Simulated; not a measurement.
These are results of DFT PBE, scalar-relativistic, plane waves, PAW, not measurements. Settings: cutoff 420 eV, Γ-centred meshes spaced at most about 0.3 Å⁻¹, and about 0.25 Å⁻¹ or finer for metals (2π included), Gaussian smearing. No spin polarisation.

Each guess is relaxed in cell and atoms at zero pressure, on a coarse mesh first where it starts far from rest and then on a converged one. The steps can't lower the symmetry of the start, but it can rise. Energies are static (0 K, no zero-point motion).

Two unrelaxed guesses for ScSb2N3:

A.

```yaml
crystal:
  lattice:
    - [2.78744, 1.60933, 3.87783]
    - [-2.78744, 1.60933, 3.87783]
    - [0.00000, -3.21866, 3.87783]
  atoms:
    - { symbol: Sc, position: [0.00000, 0.00000, 0.00000] }
    - { symbol: Sb, position: [0.62928, 0.62928, 0.62928] }
    - { symbol: Sb, position: [0.37072, 0.37072, 0.37072] }
    - { symbol: N, position: [0.00000, 0.00000, 0.50000] }
    - { symbol: N, position: [0.50000, 0.00000, 0.00000] }
    - { symbol: N, position: [0.00000, 0.50000, 0.00000] }
```

B.

```yaml
crystal:
  lattice:
    - [4.12178, 0.00000, 0.00000]
    - [-2.06089, 3.56957, 0.00000]
    - [0.00000, 0.00000, 8.43374]
  atoms:
    - { symbol: Sc, position: [0.00000, 0.00000, 0.00000] }
    - { symbol: Sb, position: [0.00000, 0.00000, 0.34289] }
    - { symbol: Sb, position: [0.00000, 0.00000, 0.65711] }
    - { symbol: N, position: [0.33333, 0.66667, 0.00000] }
    - { symbol: N, position: [0.66667, 0.33333, 0.00000] }
    - { symbol: N, position: [0.00000, 0.00000, 0.50000] }
```

Question: Where do they end, and which end is lower?

Answer: A ends lower, by 0.84 eV/atom. A: R-3m at 17.4 Å³/atom → R-3m at 15.6 Å³/atom; B: P6/mmm at 20.7 Å³/atom → P6/mmm at 22.3 Å³/atom. Counting N atoms around Sb and Sc (those within 1.25 times the shortest such distance or 1.15 times the sum of covalent radii, 1.27 where that leaves under three), the end of A has Sc 6, Sb 3 and the end of B has Sc 6, Sb 1. End of A. Conventional cell: a = 5.926 Å, c = 9.210 Å. Around Sc lie 6 N at 2.30 Å and 2 Sb at 2.80 Å; Sb has 3 N at 2.13 Å and 1 Sc at 2.80 Å; around N lie 2 Sb at 2.13 Å and 2 Sc at 2.30 Å. End of B. Conventional cell: a = 3.696 Å, c = 11.299 Å. Sc has 6 N at 2.13 Å; Sb has 1 N at 1.91 Å; around N on a site of symmetry -6m2 lie 3 N at 2.13 Å and 3 Sc at 2.13 Å; 1 more site not described.

Ends held by symmetry can be saddle points. Spin–orbit coupling, which can matter for Sb, is left out.
